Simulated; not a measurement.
This CaF2 structure is the end of a relaxation. It comes from a database structure that was distorted and then relaxed.

Theory: DFT PBE, scalar-relativistic, plane waves, PAW. Cutoff 420 eV, Γ-centred mesh, Gaussian smearing, no spin polarisation.

```cif
data_structure
_symmetry_space_group_name_H-M 'P 1'
_symmetry_Int_Tables_number 1
_cell_length_a 3.8971
_cell_length_b 3.8971
_cell_length_c 3.8971
_cell_angle_alpha 60.000
_cell_angle_beta 60.000
_cell_angle_gamma 60.000
_cell_volume 41.85
loop_
_atom_site_label
_atom_site_type_symbol
_atom_site_fract_x
_atom_site_fract_y
_atom_site_fract_z
_atom_site_occupancy
Ca1 Ca 0.00000 0.00000 0.00000 1
F1 F 0.75000 0.75000 0.75000 1
F2 F 0.25000 0.25000 0.25000 1
```

The zero of energy is the elements' standard structures at the same level (F₂ as a molecule); no fitted shifts are applied.

Problem. Find its symmetry and describe it.

Solution. Fm-3m (No. 225), the fluorite type. Conventional cell: a = 5.511 Å. Around Ca lie 8 F at 2.39 Å; F has 4 Ca at 2.39 Å and 6 F at 2.76 Å.

Problem. How far does it lie from the elements in energy?

Solution. −3.921 eV/atom. It lies below the elements, which doesn't yet make it stable against other compounds or structures.

Problem. Is it a metal?

Solution. No, the gap on the 8×8×8 mesh is 7.14 eV.

The last run used an 8×8×8 mesh for its 3-atom cell and Gaussian smearing of 0.02 eV. Kohn–Sham gaps at this level usually fall short of measured ones. Symmetry constrained the relaxation, so the result can be a saddle point.

Wall-clock times with 3 atoms in the input, where recorded: PBE single point, 4.4 s; PBE cell relaxation (2 runs), 4 to 36 s each. They ran on one thread of Intel Xeon at 2.5 GHz (Skylake/Cascade Lake). Launch command: `dft run input.yaml --threads 1 --pin off --max-ram 2560MiB --backend cpu --events-out ev --progress --plain --runs-dir out`. This isn't a like-for-like benchmark. The hosts were shared, so the times are rough. The program was a development build.
